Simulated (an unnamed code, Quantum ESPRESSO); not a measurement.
# Ca(111), 5 layers, one monolayer of S on hcp sites: vacuum level and surface dipole, part 4 of 6

How much energy does it take to lift an electron out of Ca(111), 5 layers, one monolayer of S on hcp sites, and how far do the settings matter?

Quantum ESPRESSO 7.5; plane-wave DFT, PBE, GBRV ultrasoft pseudopotentials; geometry and cross-check by the unnamed code with PAW datasets.

So far. Step 8 (Self-consistent run: open boundaries by the effective …): The upper level is 6.983 eV against 6.990 eV from the periodic run.

## (9) Ground state: PBE, SG15 norm-conserving

Next, another level on the same atoms.

Level of this step: plane-wave DFT, PBE, SG15 norm-conserving pseudopotentials (Quantum ESPRESSO 7.5).

File sg15-pbe.in:

```
&control
  prefix = 'sg15-pbe'
  outdir = './out'
  pseudo_dir = './pseudo'
  calculation = 'scf'
  tprnfor = .true.
/
&system
  ibrav = 0
  nat = 6
  ntyp = 2
  ecutwfc = 60
  ecutrho = 240
  occupations = 'smearing'
  smearing = 'mv'
  degauss = 0.02
  assume_isolated = 'esm'
  esm_bc = 'bc1'
/
&electrons
  conv_thr = 1e-07
  mixing_beta = 0.4
  electron_maxstep = 120
  mixing_mode = 'local-TF'
/
ATOMIC_SPECIES
  Ca  40.0780  Ca_ONCV_PBE-1.2.upf
  S   32.0600  S_ONCV_PBE-1.2.upf
CELL_PARAMETERS angstrom
  3.94565583902055 0.00000000000000 0.00000000000000
  1.97282791951028 3.41703819118220 0.00000000000000
  0.00000000000000 0.00000000000000 31.88645800830000
ATOMIC_POSITIONS crystal
  Ca  0.666666666667 0.666666666667 -0.217762922040
  Ca  -0.000000000000 -0.000000000000 -0.116728981440
  Ca  0.333333333333 0.333333333333 -0.015695040940
  Ca  0.666666666667 0.666666666667 0.083582865871
  Ca  -0.000000000000 -0.000000000000 0.185424021345
  S   0.666666666667 0.666666666667 0.217762922040
K_POINTS automatic
  6 6 1 0 0 0
```

The run is started by

```bash
$ OMP_NUM_THREADS=1 mpirun -n 4 pw.x -nk 2 -in sg15-pbe.in > sg15-pbe.out
```

The log of the run:

```text
[banner, memory and clock lines left out]
Program PWSCF v.7.5 starts
[citation notice left out]

[...]
Message from routine setup:
[...]
bravais-lattice index     =            0
     lattice parameter (alat)  =       7.4562  a.u.
     unit-cell volume          =    2901.1616 (a.u.)^3
     number of atoms/cell      =            6
     number of atomic types    =            2
     number of electrons       =        56.00
     number of Kohn-Sham states=           34
     kinetic-energy cutoff     =      60.0000  Ry
     charge density cutoff     =     240.0000  Ry
     scf convergence threshold =      1.0E-07
     mixing beta               =       0.4000
     number of iterations used =            8  local-TF  mixing
     Exchange-correlation= PBE
                           (   1   4   3   4   0   0   0)

     Effective Screening Medium Method
     Boundary Conditions: Vacuum-Slab-Vacuum
     total charge in unit cell        =   0.0000
     grid points for fit at edges     =        4

[...]
PseudoPot. # 1 for Ca read from file:
     ./pseudo/Ca_ONCV_PBE-1.2.upf
     Pseudo is Norm-conserving, Zval = 10.0
     Generated using ONCVPSP code by D. R. Hamann
     Using radial grid of  602 points,  6 beta functions with:
                l(1) =   0
                l(2) =   0
                l(3) =   1
                l(4) =   1
                l(5) =   2
                l(6) =   2

     PseudoPot. # 2 for S  read from file:
     ./pseudo/S_ONCV_PBE-1.2.upf
     Pseudo is Norm-conserving, Zval =  6.0
     Generated using ONCVPSP code by D. R. Hamann
     Using radial grid of  602 points,  4 beta functions with:
                l(1) =   0
                l(2) =   0
                l(3) =   1
                l(4) =   1

     atomic species   valence    mass     pseudopotential
     Ca               10.00    40.07800     Ca( 1.00)
     S                 6.00    32.06000     S ( 1.00)

      6 Sym. Ops. (no inversion) found

[...]
number of k points=     7  Marzari-Vanderbilt smearing, width (Ry)=  0.0200
[...]
Dense  grid:   182289 G-vectors     FFT dimensions: (  40,  40, 300)

     Initial potential from superposition of free atoms

     starting charge      54.9700, renormalised to      56.0000

     negative rho (up, down):  8.525E-04 0.000E+00
     Starting wfcs are random

     Self-consistent Calculation

     iteration #  1     ecut=    60.00 Ry     beta= 0.40
     Davidson diagonalization with overlap
     ethr =  1.00E-02,  avg # of iterations = 39.9

     negative rho (up, down):  1.866E-02 0.000E+00

     total energy              =    -384.56016521 Ry
     estimated scf accuracy    <     107.86819750 Ry

     iteration #  2     ecut=    60.00 Ry     beta= 0.40
[...]
negative rho (up, down):  1.028E-02 0.000E+00

[...]
total energy              =    -388.71616913 Ry
     estimated scf accuracy    <       1.65633655 Ry

     iteration #  3     ecut=    60.00 Ry     beta= 0.40
[...]
negative rho (up, down):  5.212E-04 0.000E+00

[...]
total energy              =    -388.54386295 Ry
     estimated scf accuracy    <       1.12520365 Ry

     iteration #  4     ecut=    60.00 Ry     beta= 0.40
[...]
negative rho (up, down):  1.096E-03 0.000E+00

[...]
total energy              =    -389.05329767 Ry
     estimated scf accuracy    <       0.83404944 Ry

     iteration #  5     ecut=    60.00 Ry     beta= 0.40
[...]
negative rho (up, down):  4.078E-04 0.000E+00

[...]
total energy              =    -389.12070241 Ry
     estimated scf accuracy    <       0.45256225 Ry

     iteration #  6     ecut=    60.00 Ry     beta= 0.40
[...]
c_bands:  1 eigenvalues not converged
[...]
negative rho (up, down):  2.878E-04 0.000E+00

[...]
total energy              =    -389.20141204 Ry
     estimated scf accuracy    <       0.85049529 Ry

[...]
iteration # 56     ecut=    60.00 Ry     beta= 0.40
[...]
negative rho (up, down):  4.235E-05 0.000E+00

[...]
total energy              =    -389.31191456 Ry
     estimated scf accuracy    <       0.00000122 Ry

     iteration # 57     ecut=    60.00 Ry     beta= 0.40
[...]
negative rho (up, down):  3.622E-05 0.000E+00

[...]
total energy              =    -389.31191570 Ry
     estimated scf accuracy    <       0.00000046 Ry

     iteration # 58     ecut=    60.00 Ry     beta= 0.40
[...]
negative rho (up, down):  1.907E-05 0.000E+00

[...]
total energy              =    -389.31192019 Ry
     estimated scf accuracy    <       0.00000078 Ry

     iteration # 59     ecut=    60.00 Ry     beta= 0.40
[...]
End of self-consistent calculation

          k = 0.0000 0.0000 0.0000 ( 22751 PWs)   bands (ev):

   -47.5235 -47.2932 -47.1271 -47.1068 -43.7935 -28.5565 -28.4188 -28.4188
   -28.3093 -28.2097 -28.2097 -28.1355 -28.0713 -28.0569 -28.0569 -28.0370
   -28.0370 -25.0312 -24.8172 -24.8172 -15.3832  -8.8542  -8.4052  -7.6445
    -6.8127  -6.2584  -5.3587  -5.3587  -5.0312  -4.4744  -3.9550  -3.4136
    -2.9110  -2.9021

          k = 0.0000 0.1925 0.0000 ( 22732 PWs)   bands (ev):

   -47.5215 -47.2912 -47.1250 -47.1050 -43.7904 -28.5532 -28.4421 -28.4244
   -28.3052 -28.2340 -28.2155 -28.1305 -28.0846 -28.0679 -28.0629 -28.0587
   -28.0423 -25.0242 -24.8665 -24.8268 -15.2715  -8.4531  -8.0183  -7.2862
    -6.5254  -5.9936  -5.7184  -5.3031  -4.9267  -4.3422  -3.8988  -3.4929
    -3.3475  -3.2555

[...]
the Fermi energy is    -4.9771 ev

!    total energy              =    -389.31192403 Ry
     estimated scf accuracy    <       0.00000010 Ry
     smearing contrib. (-TS)   =       0.00263244 Ry
     internal energy E=F+TS    =    -389.31455647 Ry

     The total energy is F=E-TS. E is the sum of the following terms:
     one-electron contribution =    8523.76808267 Ry
     hartree contribution      =   -4277.75178316 Ry
     xc contribution           =     -55.30031168 Ry
     ewald contribution        =   -4580.03054431 Ry

     convergence has been achieved in  59 iterations

     Forces acting on atoms (cartesian axes, Ry/au):

     atom    1 type  1   force =     0.00000000    0.00000000    0.00298834
     atom    2 type  1   force =     0.00000000    0.00000000   -0.00093644
     atom    3 type  1   force =     0.00000000    0.00000000   -0.00173797
     atom    4 type  1   force =    -0.00000000   -0.00000000    0.00137992
     atom    5 type  1   force =     0.00000000    0.00000000    0.00475615
     atom    6 type  2   force =    -0.00000000   -0.00000000   -0.00646299

     Total force =     0.008895     Total SCF correction =     0.001196
     SCF correction compared to forces is large: reduce conv_thr to get better values

[...]
```

This step gave:

```
free energy                                                    : -5296.8586 eV
Fermi energy                                                   : -4.977 eV
vacuum line at the lower end of the cell, over the Fermi level : 2.960 eV
vacuum line at the upper end of the cell, over the Fermi level : 6.995 eV
```

The potential energy, planar mean oscillates, so the rows of the table below give means over windows of 3.19 Å about each position, cut where the curve ends. Its maxima inside the range that stand out by 2 % of the span (Å: eV): -5.3: 1.61, -2.1: 1.68, 1.1: 1.50, 4.5: 1.41. Its minima: -6.9: -7.77, -3.7: -7.68, -0.5: -7.64, 2.7: -7.67, 6.9: -13.6.

Electrostatic potential energy of an electron; zero at the Fermi level. Potential energy, planar mean against z; means over each step:

| z (Å) | potential energy, planar mean (eV) |
| --- | --- |
| -14.34 | 2.96 |
| -11.15 | 2.92 |
| -7.96 | -1.73 |
| -4.78 | -2.25 |
| -1.59 | -2.20 |
| 1.60 | -2.37 |
| 4.79 | -1.51 |
| 7.98 | 1.19 |
| 11.17 | 6.99 |
| 14.36 | 6.99 |

The upper face goes from 6.983 eV (PBE, GBRV) to 6.995 eV, a change of +0.011 eV, a small one, from the pseudopotentials and their cutoffs.

## (10) Self-consistent run: PW91, GBRV ultrasoft

Level of this step: plane-wave DFT, PW91, GBRV ultrasoft pseudopotentials made under PBE (Quantum ESPRESSO 7.5). input_dft overrides the functional of the files.

gbrv-pw91.in, as its differences from the input of step 9:

```diff
@@ -1,3 +1,3 @@
 &control
-  prefix = 'sg15-pbe'
+  prefix = 'gbrv-pw91'
   outdir = './out'
@@ -11,4 +11,5 @@
   ntyp = 2
-  ecutwfc = 60
-  ecutrho = 240
+  ecutwfc = 40
+  ecutrho = 200
+  input_dft = 'pw91'
   occupations = 'smearing'
@@ -26,4 +27,4 @@
 ATOMIC_SPECIES
-  Ca  40.0780  Ca_ONCV_PBE-1.2.upf
-  S   32.0600  S_ONCV_PBE-1.2.upf
+  Ca  40.0780  ca_pbe_v1.uspp.F.UPF
+  S   32.0600  s_pbe_v1.4.uspp.F.UPF
 CELL_PARAMETERS angstrom
```

The run is started by

```bash
$ OMP_NUM_THREADS=1 mpirun -n 4 pw.x -nk 2 -in gbrv-pw91.in > gbrv-pw91.out
```

The log of the run:

```text
[banner, memory and clock lines left out]
Program PWSCF v.7.5 starts
[citation notice left out]

[...]
Message from routine setup:
[...]
bravais-lattice index     =            0
     lattice parameter (alat)  =       7.4562  a.u.
     unit-cell volume          =    2901.1616 (a.u.)^3
     number of atoms/cell      =            6
     number of atomic types    =            2
     number of electrons       =        56.00
     number of Kohn-Sham states=           34
     kinetic-energy cutoff     =      40.0000  Ry
     charge density cutoff     =     200.0000  Ry
     scf convergence threshold =      1.0E-07
     mixing beta               =       0.4000
     number of iterations used =            8  local-TF  mixing
     Exchange-correlation= PW91
                           (   1   4   2   2   0   0   0)

     Effective Screening Medium Method
     Boundary Conditions: Vacuum-Slab-Vacuum
     total charge in unit cell        =   0.0000
     grid points for fit at edges     =        4

[...]
PseudoPot. # 1 for Ca read from file:
     ./pseudo/ca_pbe_v1.uspp.F.UPF
     Pseudo is Ultrasoft + core correction, Zval = 10.0
     Generated by new atomic code, or converted to UPF format
     Using radial grid of  845 points,  6 beta functions with:
                l(1) =   0
                l(2) =   0
                l(3) =   1
                l(4) =   1
                l(5) =   2
                l(6) =   2
     Q(r) pseudized with  8 coefficients,  rinner =    1.500   1.500   1.500
                                                       1.500   1.500

     PseudoPot. # 2 for S  read from file:
     ./pseudo/s_pbe_v1.4.uspp.F.UPF
     Pseudo is Ultrasoft + core correction, Zval =  6.0
     Generated by new atomic code, or converted to UPF format
     Using radial grid of  907 points,  6 beta functions with:
                l(1) =   0
                l(2) =   0
                l(3) =   1
                l(4) =   1
                l(5) =   2
                l(6) =   2
     Q(r) pseudized with  8 coefficients,  rinner =    1.300   1.300   1.300
                                                       1.300   1.300

     atomic species   valence    mass     pseudopotential
     Ca               10.00    40.07800     Ca( 1.00)
     S                 6.00    32.06000     S ( 1.00)

      6 Sym. Ops. (no inversion) found

[...]
number of k points=     7  Marzari-Vanderbilt smearing, width (Ry)=  0.0200
[...]
Dense  grid:   138559 G-vectors     FFT dimensions: (  36,  36, 288)

     Smooth grid:    98673 G-vectors     FFT dimensions: (  30,  30, 243)

     Initial potential from superposition of free atoms

     starting charge      55.9727, renormalised to      56.0000

     negative rho (up, down):  3.437E-05 0.000E+00
     Starting wfcs are   54 randomized atomic wfcs

     Self-consistent Calculation

     iteration #  1     ecut=    40.00 Ry     beta= 0.40
     Davidson diagonalization with overlap
     ethr =  1.00E-02,  avg # of iterations =  1.0

     total energy              =    -398.99108638 Ry
     estimated scf accuracy    <       0.88006089 Ry

     iteration #  2     ecut=    40.00 Ry     beta= 0.40
[...]
negative rho (up, down):  9.083E-06 0.000E+00

[...]
total energy              =    -399.15992263 Ry
     estimated scf accuracy    <       1.27747619 Ry

     iteration #  3     ecut=    40.00 Ry     beta= 0.40
[...]
negative rho (up, down):  9.148E-05 0.000E+00

[...]
total energy              =    -398.95611830 Ry
     estimated scf accuracy    <       1.84688940 Ry

     iteration #  4     ecut=    40.00 Ry     beta= 0.40
[...]
negative rho (up, down):  3.279E-04 0.000E+00

[...]
total energy              =    -399.04123861 Ry
     estimated scf accuracy    <       0.11663525 Ry

     iteration #  5     ecut=    40.00 Ry     beta= 0.40
[...]
c_bands:  2 eigenvalues not converged
     c_bands:  3 eigenvalues not converged
     c_bands:  1 eigenvalues not converged
[...]
negative rho (up, down):  4.033E-04 0.000E+00

[...]
total energy              =    -399.12808806 Ry
     estimated scf accuracy    <       0.11219846 Ry

     iteration #  6     ecut=    40.00 Ry     beta= 0.40
[...]
negative rho (up, down):  7.753E-04 0.000E+00

[...]
total energy              =    -399.09246279 Ry
     estimated scf accuracy    <       0.13388904 Ry

[...]
iteration # 39     ecut=    40.00 Ry     beta= 0.40
[...]
c_bands:  2 eigenvalues not converged
[...]
negative rho (up, down):  4.635E-05 0.000E+00

[...]
total energy              =    -399.12443298 Ry
     estimated scf accuracy    <       0.00000209 Ry

     iteration # 40     ecut=    40.00 Ry     beta= 0.40
[...]
negative rho (up, down):  5.420E-05 0.000E+00

[...]
total energy              =    -399.12443067 Ry
     estimated scf accuracy    <       0.00000089 Ry

     iteration # 41     ecut=    40.00 Ry     beta= 0.40
[...]
negative rho (up, down):  4.983E-05 0.000E+00

[...]
total energy              =    -399.12443211 Ry
     estimated scf accuracy    <       0.00000020 Ry

     iteration # 42     ecut=    40.00 Ry     beta= 0.40
[...]
negative rho (up, down):  4.954E-05 0.000E+00

[...]
End of self-consistent calculation

          k = 0.0000 0.0000 0.0000 ( 12415 PWs)   bands (ev):

   -47.5409 -47.3141 -47.1512 -47.1316 -43.8024 -28.5756 -28.4392 -28.4392
   -28.3320 -28.2329 -28.2329 -28.1623 -28.0981 -28.0832 -28.0832 -28.0640
   -28.0640 -25.0354 -24.8241 -24.8241 -15.4095  -8.8732  -8.4240  -7.6646
    -6.8326  -6.2841  -5.3837  -5.3837  -5.0433  -4.4976  -3.9888  -3.4572
    -2.9690  -2.9479

          k = 0.0000 0.1925 0.0000 ( 12467 PWs)   bands (ev):

   -47.5390 -47.3121 -47.1492 -47.1298 -43.7993 -28.5722 -28.4626 -28.4448
   -28.3279 -28.2573 -28.2387 -28.1574 -28.1111 -28.0946 -28.0893 -28.0858
   -28.0692 -25.0284 -24.8735 -24.8337 -15.2975  -8.4716  -8.0365  -7.3055
    -6.5448  -6.0190  -5.7427  -5.3274  -4.9426  -4.3676  -3.9339  -3.5349
    -3.3980  -3.3085

[...]
the Fermi energy is    -4.9991 ev

!    total energy              =    -399.12443182 Ry
     estimated scf accuracy    <       0.00000005 Ry
     smearing contrib. (-TS)   =       0.00262742 Ry
     internal energy E=F+TS    =    -399.12705924 Ry

     The total energy is F=E-TS. E is the sum of the following terms:
     one-electron contribution =    8526.82568558 Ry
     hartree contribution      =   -4278.07961447 Ry
     xc contribution           =     -67.84258604 Ry
     ewald contribution        =   -4580.03054431 Ry

     convergence has been achieved in  42 iterations

     negative rho (up, down):  4.954E-05 0.000E+00

     Forces acting on atoms (cartesian axes, Ry/au):

     atom    1 type  1   force =     0.00000000    0.00000000    0.00342441
     atom    2 type  1   force =     0.00000000    0.00000000   -0.00093857
     atom    3 type  1   force =     0.00000000    0.00000000   -0.00162836
     atom    4 type  1   force =     0.00000000    0.00000000    0.00111462
     atom    5 type  1   force =     0.00000000    0.00000000    0.00591819
     atom    6 type  2   force =     0.00000000    0.00000000   -0.00778879

     Total force =     0.010592     Total SCF correction =     0.000748

[...]
```

Read from the output:

| Quantity | Value |
| --- | --- |
| free energy | -5430.3645 eV |
| Fermi energy | -4.999 eV |
| vacuum line at the lower end of the cell, over the Fermi level | 2.976 eV |
| vacuum line at the upper end of the cell, over the Fermi level | 7.022 eV |

Electrostatic potential energy of an electron; zero at the Fermi level. The potential energy, planar mean by z:

| z (Å) | potential energy, planar mean (eV) |
| --- | --- |
| -15 | 2.98 |
| -14 | 2.98 |
| -13 | 2.98 |
| -12 | 2.97 |
| -11 | 2.96 |
| -10 | 2.87 |
| -9 | 2.33 |
| -8 | -0.416 |
| -7 | -11.4 |
| -6 | -0.495 |
| -5 | 1.13 |
| -4 | -9.37 |
| -3 | -2.55 |
| -2 | 1.64 |
| -1 | -5.85 |
| 0 | -5.82 |
| 1 | 1.47 |
| 2 | -3.30 |
| 3 | -8.64 |
| 4 | 0.764 |
| 5 | 0.265 |
| 6 | -8.94 |
| 7 | -6.72 |
| 8 | 5.71 |
| 9 | 6.96 |
| 10 | 7.02 |
| 11 | 7.02 |
| 12 | 7.02 |
| 13 | 7.02 |
| 14 | 7.02 |
| 15 | 7.02 |

The upper face goes from 6.983 eV (PBE, GBRV) to 7.022 eV, a change of +0.039 eV.

[end of part 4 of 6]

[Logs are printed without paths, hosts, clocks, repeated set-up lines and the standing remarks that a program may print on its own settings, such as how far it seeks lower states.]

[Hosts, paths, dates, database ids (printed as entryN), source tags and the programs' standing remarks are cut or masked in the printed files.]

[Maps of the electrostatic potential energy from the unnamed code leave out the sawtooth potential of an applied field or a dipole correction, so their vacuum need not be flat; planar profiles and work functions include it.]
